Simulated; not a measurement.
The calculation used DFT PBE, scalar-relativistic, plane waves, PAW. All cells share a 420 eV cutoff and Γ-centred k meshes spaced at most about 0.3 Å⁻¹ (about 0.25 or finer for metals, 2π included). No spin polarisation.

All energies are static (0 K, no zero-point motion).

**Question.** Order these relaxed structures of Ta₃W₂ by energy, lowest first, with the energy over the lowest of them.
A.

```cif
data_structure
_symmetry_space_group_name_H-M 'R-3m:H'
_symmetry_Int_Tables_number 166
_cell_length_a 3.0700
_cell_length_b 3.0700
_cell_length_c 32.7734
_cell_angle_alpha 90.000
_cell_angle_beta 90.000
_cell_angle_gamma 120.000
_cell_volume 267.50
loop_
_atom_site_label
_atom_site_type_symbol
_atom_site_symmetry_multiplicity
_atom_site_Wyckoff_symbol
_atom_site_fract_x
_atom_site_fract_y
_atom_site_fract_z
_atom_site_occupancy
Ta1 Ta 6 c 0.33333 0.66667 0.86862 1
Ta2 Ta 3 a 0.00000 0.00000 0.00000 1
W1 W 6 c 0.66667 0.33333 0.73237 1
```

B.

```cif
data_structure
_symmetry_space_group_name_H-M 'I4/mmm'
_symmetry_Int_Tables_number 139
_cell_length_a 3.2364
_cell_length_b 3.2364
_cell_length_c 16.5216
_cell_angle_alpha 90.000
_cell_angle_beta 90.000
_cell_angle_gamma 90.000
_cell_volume 173.05
loop_
_atom_site_label
_atom_site_type_symbol
_atom_site_symmetry_multiplicity
_atom_site_Wyckoff_symbol
_atom_site_fract_x
_atom_site_fract_y
_atom_site_fract_z
_atom_site_occupancy
Ta1 Ta 4 e 0.50000 0.50000 0.39620 1
Ta2 Ta 2 b 0.50000 0.50000 0.00000 1
W1 W 4 e 0.50000 0.50000 0.20313 1
```

C.

```cif
data_structure
_symmetry_space_group_name_H-M 'Fmmm'
_symmetry_Int_Tables_number 69
_cell_length_a 3.2421
_cell_length_b 4.6452
_cell_length_c 22.9628
_cell_angle_alpha 90.000
_cell_angle_beta 90.000
_cell_angle_gamma 90.000
_cell_volume 345.82
loop_
_atom_site_label
_atom_site_type_symbol
_atom_site_symmetry_multiplicity
_atom_site_Wyckoff_symbol
_atom_site_fract_x
_atom_site_fract_y
_atom_site_fract_z
_atom_site_occupancy
Ta1 Ta 8 i 0.50000 0.00000 0.39606 1
Ta2 Ta 4 b 0.50000 0.00000 0.00000 1
W1 W 8 i 0.50000 0.00000 0.20278 1
```

D.

```cif
data_structure
_symmetry_space_group_name_H-M 'Fmmm'
_symmetry_Int_Tables_number 69
_cell_length_a 3.2497
_cell_length_b 4.6535
_cell_length_c 22.8404
_cell_angle_alpha 90.000
_cell_angle_beta 90.000
_cell_angle_gamma 90.000
_cell_volume 345.41
loop_
_atom_site_label
_atom_site_type_symbol
_atom_site_symmetry_multiplicity
_atom_site_Wyckoff_symbol
_atom_site_fract_x
_atom_site_fract_y
_atom_site_fract_z
_atom_site_occupancy
Ta1 Ta 4 a 0.00000 0.00000 0.00000 1
Ta2 Ta 8 i 0.00000 0.00000 0.19764 1
W1 W 8 i 0.50000 0.00000 0.09901 1
```

**Answer.** B (0 meV/atom), D (13 meV/atom), C (26 meV/atom), A (379 meV/atom). Forms: B I4/mmm; D Fmmm; C Fmmm; A R-3m. Counting all near atoms (those within 1.25 times the shortest distance at each site; a plus sign parts nearer from farther groups; a slash parts the counts of unlike sites): B has Ta 8+6, W 8+6; D has Ta 8+6, W 8+6; C has Ta 8+6, W 8+6; A has Ta 12/6+6, W 6+6. All come from invented guesses. Shaken at random and relaxed again, A falls into D, 0.37 eV/atom lower, so it is a saddle point or a shallow minimum. Shaken at random and relaxed again, C came back. Shaken at random and relaxed again, D came back. The lowest form computed isn't among them: it has Ta and W ordered on bcc sites, space group I4/mmm (No. 139), 17.3 Å³/atom and lies 25 meV/atom below the best shown.

For metals, differences of a few meV/atom aren't resolved. Spin–orbit coupling, which can matter for Ta and W, is left out. Cells without such a test can be saddle points. Some types were kept out of the candidates beforehand, so the set may lack a known form.
